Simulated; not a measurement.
# CsHgBr3: rattling a relaxed structure

The cell was found from a structure generator's guess, not taken from experiment.

Method: DFT PBE, scalar-relativistic, plane waves, PAW. Plane waves to 420 eV, a k mesh through Γ of 6×6×4 on the computed 5-atom cell and Gaussian smearing (0.02 eV); no spin polarisation.

The cell below (5 atoms, space group Amm2 (No. 38)) is relaxed within its symmetry.

```yaml
crystal:
  lattice:
    - [3.39587, -3.49858, 0.21656]
    - [3.39587, 3.49858, 0.21656]
    - [-0.52090, 0.00000, 8.30920]
  atoms:
    - { symbol: Cs, position: [0.61311, 0.38689, 0.00000] }
    - { symbol: Hg, position: [0.23356, 0.76644, 0.50000] }
    - { symbol: Br, position: [0.61467, 0.38533, 0.50000] }
    - { symbol: Br, position: [0.11761, 0.88326, 0.20639] }
    - { symbol: Br, position: [0.11674, 0.88239, 0.79361] }
```

For the test a repeat of it with 10 atoms (edges 4.88, 4.88, 16.65 Å) was strained at random (σ = 1.5 % a component), the atoms were moved at random (σ = 0.05 Å), and all was relaxed again on a coarse 4×4×1 mesh (in the run’s order of axes) with 0.10 eV smearing, with no symmetry imposed.

Spin–orbit coupling, which can matter for Hg, is left out.

**Question.** Does it come back?

**Answer.** It doesn't return. The energy falls by 7 meV/atom on that mesh, the volume changes by 0.2 %, and the end has space group Pmm2 (No. 25) at a loose tolerance. Relaxed again on a 2×6×6 mesh with 0.02 eV smearing, the new structure lies 6 meV/atom below the first (mesh in the axes of the run's cell; the cell below is made exact in the group named). Space group Pmm2 (No. 25), orthorhombic, a = 4.663 Å, b = 8.398 Å, c = 5.063 Å. Around Cs lie 8 Br at 3.83–3.87 Å and 2 Br at 4.20 Å; Hg is surrounded by 2 Br at 2.59 Å and 2 Br at 2.83 Å; Br on a site of symmetry mm2 has 2 Hg at 2.83 Å, 8 Br at 4.15–4.33 Å, 2 Hg at 4.17 Å and 2 Cs at 4.20 Å; around Br on a site of symmetry m lie 1 Hg at 2.59 Å, 1 Br at 3.45 Å and 4 Cs at 3.83–3.87 Å.

```xyz
5
Lattice="4.6632 0.0000 0.0000 0.0000 8.3978 0.0000 0.0000 0.0000 5.0630" Properties=species:S:1:pos:R:3 pbc="T T T"
Cs    2.3316    0.0000    1.9781
Hg    0.0000    4.1989    3.7074
Br    2.3316    4.1989    2.1000
Br    0.0000    1.7240    4.4787
Br    0.0000    6.6739    4.4787
```

Wall times, where recorded: PBE single point (10 atoms), 14 s; PBE cell relaxation (3 runs, 5 to 10 atoms), 58 s to 5.3 min each. They ran on one thread of Arm Neoverse V2. Launch command: `dft run input.yaml --threads 1 --pin off --max-ram 2560MiB --backend cpu --events-out ev --progress --plain --runs-dir out`. The times give a sense of scale, and aren't a controlled comparison. The hosts were shared with other jobs. The program was a development build.
